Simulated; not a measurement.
Theory: DFT PBE, scalar-relativistic, plane waves, PAW. Cutoff 420 eV, Γ-centred meshes of about 0.25 Å⁻¹ or finer for metals and 0.3 Å⁻¹ for insulators (2π included), Gaussian smearing. No spin polarisation.

These are static total energies at zero pressure.

Two relaxed structures of BaS:

A.

```
CELL_PARAMETERS angstrom
2.08715 -6.19632 0.00000
2.08715 6.19632 0.00000
0.00000 0.00000 4.83630
ATOMIC_POSITIONS crystal
Ba 0.62353 0.37647 0.25000
Ba 0.37647 0.62353 0.75000
S 0.87504 0.12496 0.25000
S 0.12496 0.87504 0.75000
```

B.

```
CELL_PARAMETERS angstrom
4.36550 0.00000 0.00000
-2.18275 3.78063 0.00000
0.00000 0.00000 3.97816
ATOMIC_POSITIONS crystal
Ba 0.66667 0.33333 0.00000
S 0.00000 0.00000 0.50000
```

Question: Which is lower in energy, and by how much?

Answer: They are level within the accuracy (2 meV/atom apart, with B the lower in these runs). A has space group Cmcm (No. 63), 31.3 Å³/atom and a gap of 2.09 eV on its mesh; B has the tungsten carbide type, space group P-6m2 (No. 187), 32.8 Å³/atom and a gap of 2.04 eV. Counting S atoms around Ba (those within 1.25 times the shortest such distance or 1.15 times the sum of covalent radii, 1.27 where that leaves under three; a plus sign parts nearer from farther groups), A has Ba 5+2 and B has Ba 6. Both come from trial cells of a structure search, whose lowest cell (rock salt type, Fm-3m, 33.2 Å³/atom) lies 137 meV/atom below the lower of the two. The part of the Crystallography Open Database at hand lists BaS in space group No. 225, which no cell shown has.

Kohn–Sham gaps at this level usually fall short of measured ones. Cells relaxed within their symmetry can be saddle points. Some types were kept out of the candidates beforehand, so the set may lack a known form.

Run times: 3 of the runs behind this (PBE cell relaxation; inputs of 2 to 4 atoms) took 4.2 to 51 s of wall time each, on one thread of Intel Xeon 6975P-C (Granite Rapids). Launch command: `dft run input.yaml --threads 1 --pin off --max-ram 2560MiB --backend cpu --events-out ev --progress --plain --runs-dir out`. The hosts were shared with other jobs. The program was a development build.
